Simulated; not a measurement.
# ThRu2 (MgCu2 type): zero-pressure volume and bulk modulus with LDA

One table from this session's results is given with a row withheld; the runs are named, their logs left out.

Computed with an electronic-structure code (DFT LDA, scalar-relativistic, plane waves, PAW, unless a step's input says otherwise).

8 further runs of the same task are left out: 8 set aside as unsound or not needed.

### The structure to begin with

The structure is cubic, space group Fd-3m (No. 227). The conventional cell has a = 7.652 Å, b = 7.652 Å, c = 7.652 Å, α = 90.00°, β = 90.00°, γ = 90.00°. Th (site symmetry -43m) is surrounded by 12 Ru at 3.17 Å and 4 Th at 3.31 Å. Ru (site symmetry -3m) is surrounded by 6 Ru at 2.71 Å.

Structure file:

```
Th Ru
1.0
     0.00000    3.82600    3.82600
     3.82600    0.00000    3.82600
     3.82600    3.82600    0.00000
Th Ru
2 4
Cartesian
  5.7390 5.7390 5.7390
  3.8260 3.8260 3.8260
  0.9565 0.9565 0.9565
  0.9565 2.8695 2.8695
  2.8695 0.9565 2.8695
  2.8695 2.8695 0.9565
```

At PBE, an earlier run found 1.00 GPa for this cell of 18.669 Å³/atom (6×6×6 mesh), a metal on this mesh.

Set-up of the first run:

File input.yaml:

```yaml
crystal:
  lattice:
    - [0.0, 3.8260012757, 3.8260012757]
    - [3.8260012757, 0.0, 3.8260012757]
    - [3.8260012757, 3.8260012757, 0.0]
  atoms:
    - { symbol: Th, position: [0.75, 0.75, 0.75] }
    - { symbol: Th, position: [0.5, 0.5, 0.5] }
    - { symbol: Ru, position: [0.125, 0.125, 0.125] }
    - { symbol: Ru, position: [0.625, 0.125, 0.125] }
    - { symbol: Ru, position: [0.125, 0.625, 0.125] }
    - { symbol: Ru, position: [0.125, 0.125, 0.625] }
basis:
  ecutwfc: 420
  ecutrho_ratio: 4
kpoints:
  mp_grid: { grid: [6, 6, 6] }
hamiltonian:
  xc: lda
scf:
  occupations: { method: gaussian, width: 0.05 }
output:
  forces: true
  stress: true
  eigenvalues: true
```

On the command line:

```sh
$ dft run input.yaml --threads 8 --pin off --max-ram 12288MiB --backend cpu --events-out ev --progress --plain --runs-dir out
```

Among the steps run: At the given cell; Stepping to 17.735 Å³/atom; Stepping to 17.705 Å³/atom; Volume × 1.02 of the new zero; Volume × 1.04 of the new zero; Volume × 1.06 of the new zero; Volume × 1.08 of the new zero.

One of the session's tables, all rows but one given; the rest of the session is left out.

It belongs to the step «Energy and pressure against volume». 

```
volume (Å³/atom)  energy (meV/atom)  pressure (GPa)
          17.705               0.00            0.00
          18.059                  ?               ?
          18.413              16.72           -7.29
          18.767              36.34          -10.39
          19.121              62.45          -13.18
```

**Question.** Estimate the row for volume (Å³/atom) = 18.059.

Worked estimate for «energy (meV/atom)». A straight line through the neighbours (17.705, 0.00) and (18.413, 16.72) gives 0.00 + (16.72 − 0.00) × (18.059 − 17.705) / (18.413 − 17.705) = 8.36; a parabola fitted to 3 rows on both sides gives 4.61.

The run gave: energy (meV/atom): 4.34; pressure (GPa): -3.84. In «energy (meV/atom)» the line misses by +4.02 and the parabola by +0.27.

Wall time of the runs with 6 atoms in the input, where recorded: LDA single point (7 runs), 1 to 1.1 s each; PBE single point, 1.4 s. They ran on 8 threads of Arm Neoverse V2. Each time covers all that its run computed. The hosts were shared with other jobs. The program was a development build.
